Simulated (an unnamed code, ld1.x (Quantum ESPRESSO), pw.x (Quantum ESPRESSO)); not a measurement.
**Nd (Z = 60): does the ultrasoft potential hold in the solid?**

```
Element                 : neodymium
Generator               : ld1.x (Quantum ESPRESSO) 7.5
Type                    : ultrasoft
Functional              : PBE
Relativity              : scalar-relativistic
Frozen core             : [Kr] 4d10
Valence charge          : 14
Reference configuration : 4f3 5s2 5p6 5d1 6s2 6p0
Partial waves           : 5s (bound): rcut 1.85, rcutus 2.10 bohr; 6s (bound): rcut 1.85, rcutus 2.10 bohr; 5p (bound): rcut 2.46, rcutus 2.60 bohr; 6p (bound, empty): rcut 2.46, rcutus 2.60 bohr; 5d (bound): rcut 2.45, rcutus 3.40 bohr; 5d channel at 1.25 Ry: rcut 2.45, rcutus 3.40 bohr; 4f (bound): rcut 1.55, rcutus 1.65 bohr; 4f channel at 0.05 Ry: rcut 1.55, rcutus 1.65 bohr
Local potential         : all-electron potential smoothed inside 3.00 bohr (lloc = -2)
Core correction         : none
Augmentation charge     : PSQ, inside the norm-conserving radii
```

Crystal test: sc Nd in pw.x 7.5, no spin, 12³ k-points, Fermi–Dirac smearing 0.01 Ry, cutoffs 100/800 Ry. The reference is all-electron LAPW (unnamed code) with the same functional, mesh and smearing; V0 and B0 come from Birch–Murnaghan fits to the pressures at five volumes. Errors are pseudo minus all-electron; Δ is the rms difference of the E(V) curves that follow from these fits, minima aligned, over ±6 % about the mean V0. Mesh and smearing are coarse, so the numbers serve the comparison and aren't converged zero-temperature values; the lattice is a test structure that the element need not adopt. Spin polarisation and strong correlation are left out, which matters for this element.

All-electron: a0 = 2.637 Å (V0 = 18.34 Å³/atom), B0 = 104.2 GPa.

Question: How far does the potential miss the all-electron equation of state?

Answer: mean pressure error (GPa): +11.85. The pressure does not cross zero within the volumes sampled, so no fit is given. The largest radius (3.40 bohr) exceeds half the bond length (2.50 bohr), so the spheres overlap, which is one possible source of error among others. This is a poor potential for the solid. Atomic configuration tests: test run stopped at test 1 of 7 (negative rho).

```tsv
V (Å³/atom)	P all-electron (GPa)	P pseudo (GPa)
17.527	5.68	19.66
17.989	2.18	15.08
18.450	-0.62	11.18
18.911	-2.81	7.95
19.372	-4.52	5.27
```

Question: At the middle volume, how do free energy and pressure move when the wave cutoff is lowered (ecutrho held at 800 Ry)?

Answer:

```json
{"cutoff (Ry)": "45", "shift of F (meV/atom)": "+160.0", "shift of P (GPa)": "-11.25"}
{"cutoff (Ry)": "60", "shift of F (meV/atom)": "+46.9", "shift of P (GPa)": "-0.56"}
{"cutoff (Ry)": "80", "shift of F (meV/atom)": "+2.4", "shift of P (GPa)": "-0.05"}
```

The run at the middle volume (84 k-points, 13 iterations) took about 56 s on one core of a shared host (Neoverse-V1, 32 threads, 247 GiB, load 14).
